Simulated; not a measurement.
Calculated with an electronic-structure code: BiPbClO$_{2}$, settings compared

Run with:

```bash
dft run input.yaml --threads 1 --pin off --max-ram 2560MiB --backend cpu --events-out ev --progress --plain --runs-dir out
```

Input:

```yaml
crystal:
  lattice:
    - [5.655394, 0.0, 0.0]
    - [2.827697, -6.179752, 0.0]
    - [0.0, 0.0, -5.498945]
  atoms:
    - { symbol: Pb, position: [0.3812, 0.2376, 0.75] }
    - { symbol: Pb, position: [0.6188, 0.7624, 0.25] }
    - { symbol: Bi, position: [0.0795, 0.841, 0.75] }
    - { symbol: Bi, position: [0.9205, 0.159, 0.25] }
    - { symbol: O, position: [0.2183, 0.0, 0.0] }
    - { symbol: O, position: [0.7817, 0.0, 0.5] }
    - { symbol: O, position: [0.7817, 0.0, 0.0] }
    - { symbol: O, position: [0.2183, 0.0, 0.5] }
    - { symbol: Cl, position: [0.7458, 0.5084, 0.75] }
    - { symbol: Cl, position: [0.2542, 0.4916, 0.25] }
  symmetry: { tolerance: 0.0003 }
kpoints:
  mp_grid: { grid: [4, 4, 4], shift: [0, 0, 0] }
magnetization:
  spin_polarized: false
scf:
  occupations: { method: fermi_dirac }
hamiltonian:
  pseudopotentials: { kind: paw }
  xc: lda
basis:
  ecutwfc: 420
output:
  forces: true
  stress: true
  eigenvalues: true
```

Origin of the cell: a known structure type with other elements, at an estimated volume, so it need not be a known compound.

The smearing width isn't typed, so it takes its default of 0.1 eV.

Output of this run (shortened):

```
SCF iter   1: F=—  HF=-51687.441290 eV  Δρ=1.42e-2  dr2=4.09e-1
SCF iter   2: F=—  HF=-51687.362772 eV  Δρ=4.77e-3  dr2=5.28e-2  defer=63
SCF iter   3: F=—  HF=-51687.350697 eV  Δρ=1.13e-3  dr2=2.41e-3  defer=63
SCF iter   4: F=—  HF=-51687.350068 eV  Δρ=1.39e-4  dr2=2.82e-5  defer=23
SCF iter   5: F=—  HF=-51687.349955 eV  Δρ=4.38e-5  dr2=3.87e-6  defer=23
SCF iter   6: F=—  HF=-51687.349955 eV  Δρ=7.92e-6  dr2=1.87e-7  defer=23
SCF iter   7: F=-51687.349955 eV  HF=-51687.349955 eV  Δρ=1.90e-6  dr2=7.79e-9
SCF 1 converged in 7 iterations: F = -51687.349955 eV  dr2 = 7.79e-9
SCF converged after 7 iterations
Free energy (F): -51687.349955 eV
Harris-Foulkes:  -51687.349955 eV  (|F-HF|=1.80e-9)
Internal energy: -51687.349933 eV  (E = F + TS)
E sigma→0 (E₀):  -51687.349944 eV
Entropy (-TS):   -0.000022 eV (-0.002 meV/atom)
Fermi energy:    8.879249 eV
--- Per-component energies (eV) ---
  E_band       = -339.541936
  E_kinetic    = 2205.146530
  E_local      = -7816.344994  (includes V_loc(G=0)·N_el)
  E_nonlocal   = 2108.793879
  E_hartree    = 2864.207691
  E_xc         = -1243.494697
  E_vxc        = -1174.985126  (∫ρ·V_xc dr)
  E_paw        = -42748.136245  (= ΣΔE_a)
  E_vpaw       = -1390.577001  (= ΣTr[D̂ρ^β])
  E_aug_tail   = 0.008893  (compensation charges beyond the density's cutoff)
  E_ewald      = -7058.134463
  E_core_change = 0.603473  (= ΣΔE_core)
  E_smearing   = -0.000022  (= −TS)
  Σ components = -51687.349955   (vs F -51687.349955, Δ=0.00e0)
--- Forces (eV/Å), atoms counted from 1 ---
  atom   1  Pb     0.000000     0.733466    -0.000000
  atom   2  Pb    -0.000000    -0.733466     0.000000
[… 3 lines left out …]
  atom   6  O     -2.436362     0.000000    -0.000000
  atom   7  O     -2.436362    -0.000000     0.000000
  atom   8  O      2.436362     0.000000     0.000000
  atom   9  Cl     0.000000    -0.065467     0.000000
  atom  10  Cl    -0.000000     0.065467    -0.000000
  max |Σ_I F_I| component: 4.44e-16 eV/Å
--- Stress (GPa, compression-positive) ---
        3.628491       0.000000      -0.000000
        0.000000       1.158151      -0.000000
       -0.000000      -0.000000       4.335137
  P = ⅓ Tr σ = 3.0406 GPa (30.406 kbar)
```

The same input was run again with these changes:

1. `scf.n_extra_bands` default → 32; `scf.mixing.algorithm` default → msr1; `scf.mixing.beta` default → 0.7; `scf.occupations.method` fermi_dirac → methfessel_paxton; `scf.occupations.width` default → 0.2
2. `scf.n_extra_bands` default → 32
3. `scf.occupations.width` default → 0.005
4. `magnetization` { spin_polarized: false } → { spin_polarized: true, spin_orbit: true }; `hamiltonian.pseudopotentials` { kind: paw } → { kind: nc }; `scf.max_iter` default → 50; typed moments: none

| run | end | SCF iterations | P (GPa) | max force component (eV/Å) | gap on mesh (eV) | moment (μB) | ΔE(σ→0) (meV/atom) |
| --- | --- | --- | --- | --- | --- | --- | --- |
| base | converged | 7 | 3.04 | 3.063 | 1.79 | – | 0 |
| 1 | converged | 7 | 3.04 | 3.063 | 1.79 | – | 0.00 |
| 2 | converged | 7 | 3.04 | 3.063 | 1.79 | – | 0.00 |
| 3 | converged | 7 | 3.04 | 3.063 | 1.79 | – | 0.00 |
| 4 | input refused | 0 | – | – | – | – | – |

Energies are compared only where functional, datasets, charge and starting cell are the same.

Caveats of the base run: no spin-orbit coupling, though heavy elements are present.

Run 1: wide smearing.

The base run ran for 17 s on 1 thread of AMD EPYC 7R43 64-Core Processor (Zen 3), on a shared host, peak memory 0.58 GiB, from the program's own first density.
